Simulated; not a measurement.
**A plane-wave run on TiO2**

The input, for the program (plane waves, PAW):

```yaml
crystal:
  lattice:
    - [4.484478, 4.484478, 0.0]
    - [4.484478, -4.484478, 0.0]
    - [0.0, 0.0, 3.10045]
  atoms:
    - { symbol: Ti, position: [0.0, 0.0, 0.0], spin: 1.0 }
    - { symbol: Ti, position: [0.5, 0.5, 0.0], spin: 1.0 }
    - { symbol: Ti, position: [0.0, 0.5, 0.5], spin: 1.0 }
    - { symbol: Ti, position: [0.5, 0.0, 0.5], spin: 1.0 }
    - { symbol: O, position: [0.3056, 0.0, 0.0], spin: 0.0 }
    - { symbol: O, position: [0.8056, 0.5, 0.0], spin: 0.0 }
    - { symbol: O, position: [0.0, 0.1944, 0.5], spin: 0.0 }
    - { symbol: O, position: [0.5, 0.6944, 0.5], spin: 0.0 }
    - { symbol: O, position: [0.1944, 0.5, 0.0], spin: 0.0 }
    - { symbol: O, position: [0.6944, 0.0, 0.0], spin: 0.0 }
    - { symbol: O, position: [0.0, 0.8056, 0.5], spin: 0.0 }
    - { symbol: O, position: [0.5, 0.3056, 0.5], spin: 0.0 }
kpoints:
  mp_grid: { grid: [4, 4, 7], shift: [0, 0, 0] }
  band_path:
    path:
      - [0.0, 0.0, 0.0]
      - [0.5, -0.5, 0.0]
      - [1.0, 0.0, 0.0]
      - [0.0, 0.0, 0.0]
      - [0.0, 0.0, 0.5]
      - [0.5, -0.5, 0.5]
      - [1.0, 0.0, 0.5]
      - [0.0, 0.0, 0.5]
      - [0.5, -0.5, 0.0]
      - [0.5, -0.5, 0.5]
      - [1.0, 0.0, 0.0]
    npoints: 6
magnetization:
  spin_polarized: true
scf:
  occupations: { method: gaussian, width: 0.0753 }
  lower_state_search: "off"
  max_iter: 200
hamiltonian:
  pseudopotentials: { kind: paw }
  xc: r2scan
basis:
  ecutwfc: 500
  fft_grid_basis: typed
output:
  forces: true
  stress: true
  eigenvalues: true
  bader: true
  populations: true
  elf: true
  write_potential: true
  volumetric_format: npy
  dos:
    e_range: [-12, 8]
    de: 0.05
    projected: { site_lists: { O: [O], Ti: [Ti] } }
checkpoint:
  read: saved_state
```

The run starts from an earlier solution of this cell. The state carries no moments; the state need not be the lowest.

Output (shortened):

```
Pseudopotentials: kind: paw
Pseudopotential: Ti, paw, valence charge 12, recommended cutoff 500 eV (meta_gga), Ti.paw
Pseudopotential: O, paw, valence charge 6, recommended cutoff 500 eV (meta_gga), O.paw
Functional definition: r2SCAN
  exchange = r2scan_x(k0 = k0, k1 = k1, a1 = a1)
  correlation = r2scan_c
Crystal: 12 atoms, lattice volume = 124.703 Å³
Basis set: ecut = 500 eV, 3167 PW (Γ), exchange–correlation on 192×192×96 points (64 copies of the dense FFT grid, shifted against one another)
Bands: 62, of which v1, the nominal top of the filled ones, is band 48 counted from 1 (47 counted from 0)
Symmetry: 32 space group operations
Space group: P42/mnm (ITA 136), of the structure as read, at distance tolerance 5.0e-5 Å
Magnetic group: BNS 136.495 (UNI 1155), of the structure as read, at distance tolerance 5.0e-5 Å
k-points: 24 of 112
Initial density: read from a saved state, or passed on in memory by an earlier SCF of this step, an earlier step, the calling program or the single point that the run made first
Starting moments: Σ|m| = 4 μB on 4 of 12 sites; this step starts from the density that it was given
Functional: x = r2scan, c = r2scan; τ floored in thin density (d = 2e-4 eV/Å³)
Magnetization: 0.0000 μB (48.0000 up, 48.0000 down)
Absolute magnetization: 0.0000 μB (∫|ρ↑−ρ↓|, with the PAW one-centre terms)
Spin contamination: 0.0000 ħ² per cell (⟨S²⟩ above its minimum at these occupations)
Per-site moments (μB) at R_I (Å): [(2.966e-7, 0.7995), (2.966e-7, 0.7995), (2.966e-7, 0.7995), (2.966e-7, 0.7995), (-3.625e-7, 0.7995), (-3.625e-7, 0.7995), (-3.625e-7, 0.7995), (-3.625e-7, 0.7995), (-3.625e-7, 0.7995), (-3.625e-7, 0.7995), (-3.625e-7, 0.7995), (-3.625e-7, 0.7995)]
Free energy (F): -14584.7840 eV
Harris-Foulkes:  -14584.7840 eV  (|F-HF|=3.09e-11)
Internal energy: -14584.7840 eV  (E = F + TS)
E sigma→0 (E₀):  -14584.7840 eV
Fermi energy:    10.0529 eV
--- Per-component energies (eV) ---
  E_band       = -873.6641
  E_kinetic    = 2499.6817
  E_local      = -6060.0873  (includes V_loc(G=0)·N_el)
  E_nonlocal   = 383.3822
  E_hartree    = 2296.3549
  E_xc         = -965.3737
  E_vxc        = -1385.7884  (∫ρ·V_xc dr)
  E_paw        = -5494.0056  (= ΣΔE_a)
  E_vpaw       = -994.7131  (= ΣTr[D̂ρ^β])
  E_aug_tail   = 0.0091  (compensation charges beyond the density's cutoff)
  E_vtau       = 91.1421  (kinetic-family band-sum trace: ∫τ·v_τ [+ j·A + Jᵃ·Aᵃ] dr)
  E_ewald      = -7243.4759
  E_core_change = -1.2694  (= ΣΔE_core)
  E_smearing   =  0.0000  (= −TS)
--- Stress (GPa, compression-positive) ---
        4.2088       0.0000       0.0000
        0.0000       4.2088       0.0000
        0.0000       0.0000     -14.5024
  P = ⅓ Tr σ = -2.0282 GPa (-20.282 kbar)
--- Löwdin populations: 12 sites ---
  site symbol       q [e]    m [muB]
     0     Ti     10.5212     0.0000
     1     Ti     10.5212     0.0000
     2     Ti     10.5212     0.0000
     3     Ti     10.5212     0.0000
     4      O      6.6978     0.0000
     5      O      6.6978     0.0000
     6      O      6.6978     0.0000
     7      O      6.6978     0.0000
     8      O      6.6978     0.0000
     9      O      6.6978     0.0000
    10      O      6.6978     0.0000
    11      O      6.6978     0.0000
  spilling = 0.0035 (of n_electrons = 96.0000)
```

Origin: a known structure type with other elements, at an estimated volume, so it need not be a known compound.

Run time: the run behind this (12 atoms in its input) took 1.9 min on 2 threads (processor not recorded). The program was a development build.
